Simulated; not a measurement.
# Li₄Si: rattling a relaxed structure

It was reached by relaxing an invented guess, and it needn't be the stable form of this composition.

Method: DFT PBE, scalar-relativistic, plane waves, PAW. Settings: cutoff 420 eV, Γ-centred mesh 10×10×10 on the computed 5-atom cell, Gaussian smearing of 0.10 eV; no spin polarisation.

The cell below (5 atoms, space group I4/m (No. 87)) is relaxed within its symmetry.

```xyz
5
Lattice="-2.9811 2.9811 2.1458 2.9811 -2.9811 2.1458 2.9811 2.9811 -2.1458" Properties=species:S:1:pos:R:3 pbc="T T T"
Li    1.3166    2.2973    0.0000
Li    3.6648    1.3166    0.0000
Li    1.6645    0.6837    2.1458
Li   -0.6837    1.6645    2.1458
Si    0.0000    0.0000    0.0000
```

For the test a repeat of it with 10 atoms (edges 4.73, 4.73, 7.35 Å) was strained at random (σ = 1.5 % a component), the atoms were moved at random (σ = 0.05 Å), and all was relaxed again on a coarse 6×6×4 mesh (in the run’s order of axes) with 0.20 eV smearing, with no symmetry imposed.

Problem. Does it come back?

Solution. It returns, within 1 meV/atom of the unmoved cell on that mesh and with the same symmetry when read at 0.1 Å (C2/m at 0.01 Å, so small strains and shifts remain). So it is stable against the distortions that fit this cell and that this random move excites. Modes that don't fit the cell aren't tested.

Wall-clock times, where recorded: PBE single point (10 atoms), 22 s; PBE cell relaxation (2 runs, 5 to 10 atoms), 45 s to 2.4 min each. They ran on one thread of Intel Xeon Platinum 8259CL (Skylake/Cascade Lake). The times give a sense of scale, and aren't a controlled comparison. The hosts were shared, so the times are rough. The program was a development build.
